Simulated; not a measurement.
## LuP in the zincblende structure

Computed with an electronic-structure code (plane waves, PAW, 420 eV cutoff): PBE, scalar-relativistic, no spin polarisation, 10×10×10 k-mesh, Gaussian smearing of 0.05 eV; PAW files: the program's generated set soft_2.

```xyz
2
Lattice="0.0000 3.0804 3.0804 3.0804 0.0000 3.0804 3.0804 3.0804 0.0000" Properties=species:S:1:pos:R:3 pbc="T T T"
Lu    0.0000    0.0000    0.0000
P     1.5402    1.5402    1.5402
```

This is a trial structure: such lanthanide and actinide compounds mostly take the rock-salt structure.

The cell above was scaled in volume, its shape and atoms being fixed by the lattice's symmetry. Energies are counted from the cell above.

Cell and atoms are those of this level's equilibrium.

```csv
V (Å³/atom),ΔE (meV/atom),P (GPa),gap on the mesh (eV)
27.62,17.7,3.7,1.61
28.06,9.1,2.6,1.63
28.64,2.2,1.2,1.66
29.23,0.0,0.0,1.69
29.81,2.1,-1.1,1.72
30.40,8.1,-2.2,1.75
31.28,23.7,-3.5,1.78
32.15,?,?,?
```

Q: Fill in the withheld row.

A: ΔE (meV/atom): 46.3, P (GPa): -4.7, gap on the mesh (eV): 1.81.

Q: What do the points give for the equilibrium volume, the bulk modulus and its pressure derivative (third-order Birch–Murnaghan)?

A: V0 = 29.23 Å³/atom, B0 = 59 GPa, B0′ = 3.7.

B0·V0 = 59.0 GPa × 29.23 Å³ = 10.75 eV/atom sets the scale: near the minimum ΔE ≈ ½ B0 V0 x², with x = V/V0 − 1, and a pressure of 0.6 GPa squeezes the volume by about 1 %. At the ends of the curve: x = −5.5 % predicts 16.2 meV/atom and the run gives 17.7; x = +10.0 % predicts 53.9 meV/atom and the run gives 46.3. Compression costs more and expansion less than the parabola says, since the crystal stiffens as it shrinks; B0′ measures that.

Semilocal functionals underestimate band gaps, commonly by a third or more. No spin–orbit coupling, a notable omission for heavy elements.

Time and hardware: 8 of the runs behind this (PBE single point; inputs of 2 atoms) took 3.2 to 25 s of wall time each (median 3.7 s), on 2 threads of Arm Neoverse V1. Launch command: `dft run input.yaml --threads 2 --pin off --max-ram 2662MiB --backend cpu --events-out ev --progress --plain --runs-dir out`. The hosts were shared with other jobs. The program was a development build.
